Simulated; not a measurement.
A relaxed cell of AsF is given with its symmetry left out. The cell was found from a structure generator's guess, not taken from experiment.

These are results of an electronic-structure code, DFT PBE, scalar-relativistic, plane waves, PAW, not measurements. Cutoff 420 eV, Γ-centred mesh, Gaussian smearing, no spin polarisation.

Only a and b repeat, and vacuum parts the sheet from its images along c.

```yaml
crystal:
  periodic: [true, true, false]
  lattice:
    - [2.87433, 0.00000, 0.00000]
    - [0.00000, 2.87433, 0.00000]
    - [0.00000, 0.00000, 36.57698]
  atoms:
    - { symbol: As, position: [0.50000, 0.00000, 0.34748] }
    - { symbol: As, position: [0.00000, 0.50000, 0.17198] }
    - { symbol: F, position: [0.50000, 0.00000, 0.29962] }
    - { symbol: F, position: [0.00000, 0.50000, 0.21983] }
```

Formation energies are uncorrected and refer to the elements' standard structures at the same level (F₂ as a molecule).

Q: What layer group does it have?

A: p4/nmm (No. 64). In-plane cell: a = 2.874 Å, b = 2.874 Å, γ = 90.0°, thickness 6.42 Å between the outermost nuclei. As at height 6.42 Å has 1 F at 1.75 Å; F at height 4.67 Å has 1 As at 1.75 Å.

Q: How far does it lie from the elements in energy?

A: −0.98 eV/atom. Whether it is stable depends on the other phases of the system, which aren't compared here.

Q: Is it a metal?

A: Yes, bands cross the Fermi level on the 16×16×1 mesh.

The last run used a 16×16×1 mesh for its 4-atom cell and Gaussian smearing of 0.10 eV. The reference form of As is held partly by dispersion forces, which this level lacks. Symmetry constrained the relaxation, so the result can be a saddle point.

Cost: 4 of the runs behind this (inputs of 4 atoms; 1 unconverged or failed) lasted 7 s to 2.5 min of wall time each, on one thread of Arm Neoverse V1. Among them: PBE single point, 7 s; PBE cell relaxation (2 runs), 60 s to 2.5 min each. Launch command: `dft run input.yaml --threads 1 --pin off --max-ram 2048MiB --backend cpu --events-out ev --progress --plain --runs-dir out`. Each time covers all that its run computed. The hosts were shared, so the times are rough. The program was a development build.
